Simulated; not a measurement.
Run, TeSO$_{4}$

input.yaml

```yaml
crystal:
  lattice:
    - [4.273847, 0.0, 0.0]
    - [-0.081474, 6.574121, 0.0]
    - [-2.091821, -3.291981, 6.106362]
  atoms:
    - { symbol: O, position: [0.358, 0.786, 0.207] }
    - { symbol: Te, position: [0.3593, 0.113, 0.2257] }
    - { symbol: O, position: [0.832, 0.251, 0.494] }
    - { symbol: O, position: [0.695, 0.057, 0.1] }
    - { symbol: O, position: [0.353, 0.422, 0.22] }
    - { symbol: O, position: [0.84, 0.758, 0.508] }
    - { symbol: S, position: [0.8841, 0.373, 0.7582] }
    - { symbol: Te, position: [0.6364, 0.8902, 0.7798] }
    - { symbol: O, position: [0.098, 0.958, 0.906] }
    - { symbol: O, position: [0.644, 0.578, 0.787] }
    - { symbol: O, position: [0.626, 0.195, 0.769] }
    - { symbol: S, position: [0.6283, 0.6174, 0.2464] }
kpoints:
  mp_grid: { grid: [5, 3, 3], shift: [0.0, 0.5, 0.0] }
magnetization:
  spin_polarized: false
scf:
  occupations: { method: fermi_dirac, width: 0.1432 }
  lower_state_search: "off"
  max_iter: 200
hamiltonian:
  pseudopotentials: { kind: paw }
  xc: r2scan
basis:
  ecutwfc: 500
  fft_grid_basis: typed
output:
  forces: true
  stress: true
  eigenvalues: true
  populations: true
  elf: true
  write_potential: true
  volumetric_format: npy
  dos:
    e_range: [-12, 8]
    de: 0.05
    projected: { site_lists: { O: [O], S: [S], Te: [Te] } }
checkpoint:
  read: saved_state
```

The run starts from an earlier solution of this cell. 

Parts of the output:

```
band count auto-derived: 59 (N_el = 92.0; filled up to band 46; 58 by the electrons, moments and atoms)
Pseudopotentials: kind: paw
Pseudopotential: O, paw, valence charge 6, recommended cutoff 500 eV (meta_gga), O.paw
Pseudopotential: Te, paw, valence charge 16, recommended cutoff 500 eV (meta_gga), Te.paw
Pseudopotential: S, paw, valence charge 6, recommended cutoff 500 eV (meta_gga), S.paw
Functional definition: r2SCAN
  exchange = r2scan_x(k0 = k0, k1 = k1, a1 = a1)
  correlation = r2scan_c
Crystal: 12 atoms, lattice volume = 171.569 Å³
Basis set: ecut = 500 eV, 4361 PW (Γ), exchange–correlation on 128×192×216 points (64 copies of the dense FFT grid, shifted against one another)
Bands: 59, of which v1, the nominal top of the filled ones, is band 46 counted from 1 (45 counted from 0)
Symmetry: 1 space group operations
Space group: P1 (ITA 1), of the structure as read, at distance tolerance 5.6e-5 Å
k-points: 23 of 45 (time reversal used)
Initial density: read from a saved state, or passed on in memory by an earlier SCF of this step, an earlier step, the calling program or the single point that the run made first
Functional: x = r2scan, c = r2scan; τ floored in thin density (d = 2e-4 eV/Å³)
SCF iter   1: F=-20340.5054 eV  Δρ=1.15e-3  dr2=3.10e-4  dr2_τ=8.91e-4
SCF iter   2: F=-20340.5057 eV  Δρ=5.94e-4  dr2=7.58e-5  dr2_τ=2.29e-4
SCF iter   3: F=-20340.5056 eV  Δρ=1.20e-4  dr2=1.56e-5  dr2_τ=6.11e-6
SCF iter   4: F=-20340.5056 eV  Δρ=2.97e-5  dr2=1.09e-6  dr2_τ=2.09e-7
SCF iter   5: F=-20340.5056 eV  Δρ=1.49e-5  dr2=3.24e-7  dr2_τ=6.53e-8
SCF iter   6: F=-20340.5056 eV  Δρ=6.22e-6  dr2=4.87e-8  dr2_τ=1.44e-8
Free energy (F): -20340.5056 eV
Harris-Foulkes:  -20340.5056 eV  (|F-HF|=2.16e-8)
Internal energy: -20340.5056 eV  (E = F + TS)
E sigma→0 (E₀):  -20340.5056 eV
Entropy (-TS):    0.0000 eV (-0.001 meV/atom)
Fermi energy:    7.5157 eV
--- Per-component energies (eV) ---
  E_band       = -837.4012
  E_kinetic    = 1985.1340
  E_local      = -7002.6625  (includes V_loc(G=0)·N_el)
  E_nonlocal   = -184.9550
  E_hartree    = 3314.4756
  E_xc         = -995.5818
  E_vxc        = -1255.0713  (∫ρ·V_xc dr)
  E_paw        = -11871.7440  (= ΣΔE_a)
  E_vpaw       = -1088.1399  (= ΣTr[D̂ρ^β])
  E_aug_tail   = 0.0079  (compensation charges beyond the density's cutoff)
  E_vtau       = 79.3346  (kinetic-family band-sum trace: ∫τ·v_τ [+ j·A + Jᵃ·Aᵃ] dr)
  E_ewald      = -5585.2745
  E_core_change = 0.0946  (= ΣΔE_core)
  E_smearing   =  0.0000  (= −TS)
--- Forces (eV/Å), atoms counted from 1 ---
  atom   1  O      1.7127    -2.4618     0.4258
  atom   2  Te    -0.8308    -0.4548     0.9679
  atom   3  O     -0.1305    -0.1286     3.8587
  atom   4  O      0.7015     0.0873    -0.0877
  atom   5  O      1.3758     2.2747     0.3535
  atom   6  O     -0.4729    -0.1823    -3.6242
  atom   7  S     -2.9275     0.8062    -3.3712
  atom   8  Te    -0.8178    -0.5408    -0.8753
  atom   9  O      0.5774     0.1123    -0.0943
  atom  10  O      1.8360    -2.6999    -0.1422
  atom  11  O      1.4672     2.4377     0.0772
  atom  12  S     -2.4911     0.7500     2.5117
--- Stress (GPa, compression-positive) ---
       -0.3228       1.1350      -0.6805
        1.1350      -1.6622      -0.0346
       -0.6805      -0.0346      -4.9561
  P = ⅓ Tr σ = -2.3137 GPa (-23.137 kbar)
--- Löwdin populations: 12 sites ---
  site symbol       q [e]
     0      O      6.7674
     1     Te     13.8988
     2      O      6.7304
     3      O      6.8846
     4      O      6.7569
     5      O      6.7292
     6      S      4.4705
     7     Te     13.8969
     8      O      6.8849
     9      O      6.7660
    10      O      6.7537
    11      S      4.4608
  spilling = 0.0109 (of n_electrons = 92.0000)
```

Origin: a known structure type with other elements, at an estimated volume, so it need not be a known compound. Caveats: atoms or cell far from equilibrium.

Run time: the run behind this (12 atoms in its input) took 68 s of wall time on one thread (processor not recorded). The program was a development build.
